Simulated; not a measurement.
An input:

```yaml
crystal:
  lattice:
    - [-3.4451153062, 3.444684539, 1.4063764929]
    - [3.444684539, -3.4451153062, 1.4063764929]
    - [1.7577195688, 1.7577195688, -1.4071654439]
  atoms:
    - { symbol: Pd, position: [3.67366e-05, 0.9999632634, 0.0], spin: 0.385 }
    - { symbol: Pd, position: [0.7499632634, 0.2500367366, 0.5], spin: 0.385 }
hamiltonian:
  xc: r2scan
  pseudopotentials:
    kind: paw
    paw:
      Pd: "pseudopotentials/Pd.paw"
basis:
  ecutwfc: 500
  fft_grid_basis: typed
kpoints:
  mp_grid: { grid: [15, 15, 15], shift: [0, 0, 0] }
magnetization:
  spin_polarized: true
scf:
  occupations: { method: fermi_dirac, width: 0.05 }
  lower_state_search: "off"
output:
  stress: true
```

and its output:

```
Engine: dft, x86_64-unknown-linux-gnu
Pseudopotentials: kind: paw
Pseudopotential: Pd, paw, valence charge 18, recommended cutoff 500 eV (meta_gga) 
Functional definition: r2SCAN
  parameter k0 = 0.174
  parameter k1 = 0.065
  parameter a1 = 4.9479
  exchange = r2scan_x(k0 = k0, k1 = k1, a1 = a1)
  correlation = r2scan_c
Crystal: 2 atoms, lattice volume = 34.059 Å³
Basis set: ecut = 500 eV, 853 PW (Γ), exchange–correlation on 160×160×96 points (64 copies of the dense FFT grid, shifted against one another)
Bands: 23, of which v1, the nominal top of the filled ones, is band 18 counted from 1 (17 counted from 0)
Symmetry: 4 space group operations
Space group: C2/c (ITA 15), of the structure as read, at distance tolerance 3.2e-5 Å
Magnetic group: BNS 15.85 (UNI 92), of the structure as read, at distance tolerance 3.2e-5 Å
k-points: 904 of 3375
Non-local potential: Pd, projectors of the file, l = 0: 2, l = 1: 2, l = 2: 2, l = 3: 1
PAW form: soft (Blöchl's): semilocal exchange-correlation on the pseudo side does not see the compensation charge
PAW frozen core: Pd, regenerated for the run's functional (the file was generated under x = pbe(κ = 0.804, μ = 0.2195149727645171), c = pbe(β = 0.06672455060314922))
PAW one-centre angular grid: Pd, 590 points (default); XC on 160 Gauss nodes
Initial density: superposition of atomic densities (chi_scale 0.1, normalization cell)
Starting moments: Σ|m| = 0.77 μB on 2 of 2 sites
Initial wavefunctions: pseudopotential atomic-orbital guess
Functional: x = r2scan, c = r2scan; τ floored in thin density (d = 2e-4 eV/Å³)
SCF iter   1: F=-13968.376569 eV  HF=-13972.468098 eV  |F-HF|=4.09e0  |Δ(HF+E_count)|=         —  Δρ=6.43e-2 (↑6.43e-2 ↓6.14e-2)  dr2=5.75e0  dr2_τ=3.40e-2  dr2_m=9.56e-3  M=0.661 μB ∫|m|=0.691 μB  β_m=0.30  ethr=3.10e-3  ⟨swp⟩=4.9  Hψ=167698  notcnv=0
spin=Collinear: Kerker preconditioning applied to the charge; magnetization (m = ρ↑ − ρ↓) channel mixes plain (no charge-response kernel on spin).
SCF iter   2: F=-13970.425496 eV  HF=-13971.436241 eV  |F-HF|=1.01e0  |Δ(HF+E_count)|=    1.03e0  Δρ=3.53e-2 (↑3.36e-2 ↓3.53e-2)  dr2=1.77e0  dr2_τ=1.91e-2  dr2_m=4.95e-3  M=0.686 μB ∫|m|=0.726 μB  β_m=0.30  ethr=3.10e-3  ⟨swp⟩=2.6  Hψ=92933  notcnv=0  defer=671  κ⁻¹=1.0e0(r=1)
SCF iter   3: F=-13971.162468 eV  HF=-13971.099218 eV  |F-HF|=6.32e-2  |Δ(HF+E_count)|=   3.37e-1  Δρ=1.36e-2 (↑9.84e-3 ↓1.36e-2)  dr2=9.36e-2  dr2_τ=9.02e-3  dr2_m=3.63e-3  M=0.710 μB ∫|m|=0.756 μB  β_m=1.00  ethr=3.10e-3  ⟨swp⟩=2.1  Hψ=74300  notcnv=0  defer=671  κ⁻¹=1.4e-3(r=2)
SCF iter   4: F=-13971.162716 eV  HF=-13971.173635 eV  |F-HF|=1.09e-2  |Δ(HF+E_count)|=   7.44e-2  Δρ=6.41e-3 (↑6.41e-3 ↓3.20e-3)  dr2=2.20e-2  dr2_τ=5.98e-4  dr2_m=1.44e-3  M=0.745 μB ∫|m|=0.815 μB  β_m=1.00  ethr=2.60e-4  ⟨swp⟩=3.0  Hψ=100175  notcnv=0  defer=812  κ⁻¹=1.1e-5(r=3)
SCF iter   5: F=-13971.167771 eV  HF=-13971.173506 eV  |F-HF|=5.74e-3  |Δ(HF+E_count)|=   1.29e-4  Δρ=4.08e-3 (↑2.23e-3 ↓4.08e-3)  dr2=1.22e-2  dr2_τ=3.58e-4  dr2_m=4.38e-4  M=0.768 μB ∫|m|=0.851 μB  β_m=1.00  ethr=6.12e-5  ⟨swp⟩=2.0  Hψ=80671  notcnv=0  defer=812  κ⁻¹=7.9e-6(r=4)
SCF iter   6: F=-13971.174831 eV  HF=-13971.172843 eV  |F-HF|=1.99e-3  |Δ(HF+E_count)|=   6.63e-4  Δρ=8.32e-4 (↑4.25e-4 ↓8.32e-4)  dr2=1.23e-4  dr2_τ=7.54e-5  dr2_m=9.54e-5  M=0.777 μB ∫|m|=0.867 μB  β_m=1.00  ethr=3.39e-5  ⟨swp⟩=2.3  Hψ=81322  notcnv=0  defer=812  κ⁻¹=1.8e-6(r=5)
SCF iter   7: F=-13971.174441 eV  HF=-13971.173929 eV  |F-HF|=5.12e-4  |Δ(HF+E_count)|=   1.09e-3  Δρ=1.21e-3 (↑6.83e-4 ↓1.21e-3)  dr2=1.06e-3  dr2_τ=1.43e-5  dr2_m=2.78e-5  M=0.783 μB ∫|m|=0.877 μB  β_m=1.20  ethr=3.40e-7  ⟨swp⟩=2.0  Hψ=81726  notcnv=0  defer=812
Mixer restart at iter 7: flushing history
spin-set hold released at iteration 7 (site moments contracting): the magnetisation degrees of freedom join the quasi-Newton model from the next iteration; the mixer history was flushed
SCF iter   8: F=-13971.174862 eV  HF=-13971.174240 eV  |F-HF|=6.22e-4  |Δ(HF+E_count)|=   3.11e-4  Δρ=6.24e-4 (↑3.99e-4 ↓6.24e-4)  dr2=3.11e-4  dr2_τ=6.71e-6  dr2_m=5.03e-6  M=0.786 μB ∫|m|=0.883 μB  β_m=1.20  ethr=3.40e-7  ⟨swp⟩=2.7  Hψ=77987  notcnv=0  defer=812  κ⁻¹=1.0e0(r=1)
SCF iter   9: F=-13971.175027 eV  HF=-13971.174834 eV  |F-HF|=1.93e-4  |Δ(HF+E_count)|=   5.94e-4  Δρ=1.38e-4 (↑1.20e-4 ↓1.38e-4)  dr2=1.83e-5  dr2_τ=2.62e-7  dr2_m=4.45e-7  M=0.789 μB ∫|m|=0.889 μB  β_m=1.20  ethr=3.40e-7  ⟨swp⟩=2.0  Hψ=76760  notcnv=0  defer=812  κ⁻¹=2.0e-2(r=2)
SCF iter  10: F=-13971.175035 eV  HF=-13971.174970 eV  |F-HF|=6.52e-5  |Δ(HF+E_count)|=   1.36e-4  Δρ=8.32e-5 (↑8.32e-5 ↓7.63e-5)  dr2=6.07e-6  dr2_τ=6.71e-8  dr2_m=1.73e-7  M=0.790 μB ∫|m|=0.891 μB  β_m=1.20  ethr=5.08e-8  ⟨swp⟩=2.5  Hψ=73205  notcnv=0  defer=812  κ⁻¹=1.4e-3(r=3)
SCF iter  11: F=-13971.175040 eV  HF=-13971.175038 eV  |F-HF|=2.41e-6  |Δ(HF+E_count)|=   6.78e-5  Δρ=4.72e-5 (↑4.72e-5 ↓3.56e-5)  dr2=1.36e-6  dr2_τ=3.17e-8  dr2_m=1.51e-7  M=0.792 μB ∫|m|=0.894 μB  β_m=1.20  ethr=1.69e-8  ⟨swp⟩=2.0  Hψ=73563  notcnv=0  defer=812  κ⁻¹=2.6e-4(r=4)
SCF iter  12: F=-13971.175041 eV  HF=-13971.175036 eV  |F-HF|=4.38e-6  |Δ(HF+E_count)|=   1.77e-6  Δρ=2.76e-5 (↑2.54e-5 ↓2.76e-5)  dr2=2.69e-7  dr2_τ=1.68e-8  dr2_m=5.32e-8  M=0.793 μB ∫|m|=0.896 μB  β_m=1.20  ethr=3.79e-9  ⟨swp⟩=2.0  Hψ=71545  notcnv=0  defer=812  κ⁻¹=3.2e-5(r=5)
SCF iter  13: F=-13971.175041 eV  HF=-13971.175038 eV  |F-HF|=2.55e-6  |Δ(HF+E_count)|=   2.03e-6  Δρ=1.44e-5 (↑1.44e-5 ↓1.28e-5)  dr2=9.29e-8  dr2_τ=4.76e-9  dr2_m=1.88e-9  M=0.793 μB ∫|m|=0.896 μB  β_m=1.20  ethr=2.78e-10  ⟨swp⟩=4.0  Hψ=124020  notcnv=0  κ⁻¹=2.6e-5(r=6)
Error: SIGTERM received: cancelled by the caller after 13 completed SCF iterations
```

The run was cut off at its time limit.

The r2SCAN equation of state behind this (2 atoms in its input) was stopped at its time limit after 4.1 min of wall time on 2 threads of Intel Xeon Platinum 8259CL (Skylake/Cascade Lake). Command: `dft run input.yaml --threads 2 --pin off --max-ram 6144MiB --backend cpu --events-out ev --progress --plain --runs-dir out`. The host was shared, so the time is rough. The program was a development build.
